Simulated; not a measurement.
A plane-wave run on BHO

input.yaml

```yaml
crystal:
  lattice:
    - [2.788635, 0.0, 0.0]
    - [0.0, 2.783763, 0.0]
    - [1.117038, 0.0, 4.635428]
  atoms:
    - { symbol: O, position: [0.937, 0.25, 0.227] }
    - { symbol: O, position: [0.063, 0.75, 0.773] }
    - { symbol: B, position: [0.491, 0.25, 0.829] }
    - { symbol: B, position: [0.509, 0.75, 0.171] }
    - { symbol: H, position: [0.668, 0.25, 0.386] }
    - { symbol: H, position: [0.332, 0.75, 0.614] }
  symmetry: { tolerance: 0.0003 }
kpoints:
  mp_grid: { grid: [8, 7, 5], shift: [0, 0, 0] }
  band_path:
    path:
      - [0.0, 0.0, 0.0]
      - [0.0, -0.5, 0.0]
      - [0.0, -0.5, -0.5]
      - [0.0, 0.0, -0.5]
      - [0.0, 0.0, 0.0]
      - [-0.5, 0.0, -0.5]
      - [-0.5, -0.5, -0.5]
      - [0.0, -0.5, 0.0]
      - [-0.5, -0.5, 0.0]
      - [-0.5, 0.0, 0.0]
      - [0.0, 0.0, 0.0]
    npoints: 6
magnetization:
  spin_polarized: false
scf:
  occupations: { method: fermi_dirac }
  lower_state_search: "off"
  max_iter: 200
hamiltonian:
  pseudopotentials: { kind: paw }
  xc: pbe
basis:
  ecutwfc: 420
  fft_grid_basis: typed
output:
  forces: true
  stress: true
  eigenvalues: true
  bader: true
  populations: true
  elf: true
  write_potential: true
  volumetric_format: npy
  dos:
    e_range: [-12, 8]
    de: 0.05
    projected: { site_lists: { B: [B], H: [H], O: [O] } }
checkpoint:
  read: saved_state
```

The saved state is an earlier solution for the same cell, perhaps on another mesh. 

Excerpt of what it printed:

```
Pseudopotentials: kind: paw
Pseudopotential: O, paw, valence charge 6, recommended cutoff 420 eV (normal), O.paw
Pseudopotential: B, paw, valence charge 3, recommended cutoff 420 eV (normal), B.paw
Pseudopotential: H, paw, valence charge 1, recommended cutoff 420 eV (normal), H.paw
Functional definition: PBE
  exchange = pbe_x(kappa = kappa, mu = beta*pi^2/3)
  correlation = pbe_c(beta = beta)
Crystal: 6 atoms, lattice volume = 35.984 Å³
Basis set: ecut = 420 eV, 705 PW (Γ), exchange–correlation on 40×40×64 points (8 copies of the dense FFT grid, shifted against one another)
Bands: 16, of which v1, the nominal top of the filled ones, is band 10 counted from 1 (9 counted from 0)
Symmetry: 4 space group operations
Space group: P21/m (ITA 11), of the structure as read, at distance tolerance 9.9e-4 Å
k-points: 84 of 280
Initial density: read from a saved state, or passed on in memory by an earlier SCF of this step, an earlier step, the calling program or the single point that the run made first
Functional: x = pbe(κ = 0.804, μ = 0.2195), c = pbe(β = 0.0667)
SCF iter   1: F=—  Δρ=2.66e-3  dr2=6.19e-4
SCF iter   2: F=—  Δρ=1.25e-3  dr2=1.12e-4
SCF iter   3: F=—  Δρ=4.50e-4  dr2=6.06e-5
SCF iter   4: F=—  Δρ=1.18e-4  dr2=6.38e-7
SCF iter   5: F=-1467.7138 eV  Δρ=1.21e-5  dr2=9.45e-9
SCF iter   6: F=-1467.7138 eV  Δρ=1.28e-6  dr2=2.70e-10
Free energy (F): -1467.7138 eV
Harris-Foulkes:  -1467.7138 eV  (|F-HF|=1.91e-11)
Internal energy: -1467.6681 eV  (E = F + TS)
E sigma→0 (E₀):  -1467.6909 eV
Entropy (-TS):   -0.0457 eV (-7.612 meV/atom)
Fermi energy:    8.8221 eV
--- Per-component energies (eV) ---
  E_band       = -18.5968
  E_kinetic    = 467.0833
  E_local      = -764.5425  (includes V_loc(G=0)·N_el)
  E_nonlocal   = 129.9854
  E_hartree    = 255.7378
  E_xc         = -227.4317
  E_vxc        = -285.0198  (∫ρ·V_xc dr)
  E_paw        = -473.6880  (= ΣΔE_a)
  E_vpaw       = -77.5804  (= ΣTr[D̂ρ^β])
  E_aug_tail   = 0.0021  (compensation charges beyond the density's cutoff)
  E_ewald      = -854.8145
  E_smearing   = -0.0457  (= −TS)
--- Forces (eV/Å), atoms counted from 1 ---
  atom   1  O      1.6358     0.0000    -1.4987
  atom   2  O     -1.6358     0.0000     1.4987
  atom   3  B     -0.3306     0.0000     2.1187
  atom   4  B      0.3306     0.0000    -2.1187
  atom   5  H     -1.5356     0.0000     4.0881
  atom   6  H      1.5356     0.0000    -4.0881
--- Stress (GPa, compression-positive) ---
       54.7678       0.0000     -20.7136
        0.0000       0.0299       0.0000
      -20.7136       0.0000      55.9661
  P = ⅓ Tr σ = 36.9213 GPa (369.213 kbar)
--- Löwdin populations: 6 sites ---
  site symbol       q [e]
     0      O      6.3918
     1      O      6.3918
     2      B      2.8760
     3      B      2.8760
     4      H      0.6624
     5      H      0.6624
  spilling = 0.0070 (of n_electrons = 20.0000)
```

Total energies depend on the potentials used, so only differences within one code and one set of settings carry meaning.

Origin: a known structure type with other elements, at an estimated volume, so it need not be a known compound. Caveats: the k mesh is coarse if the cell is a metal; atoms or cell far from equilibrium.

Cost: the run behind this (6 atoms in its input) took 70 s on one thread (processor not recorded). The program was a development build.
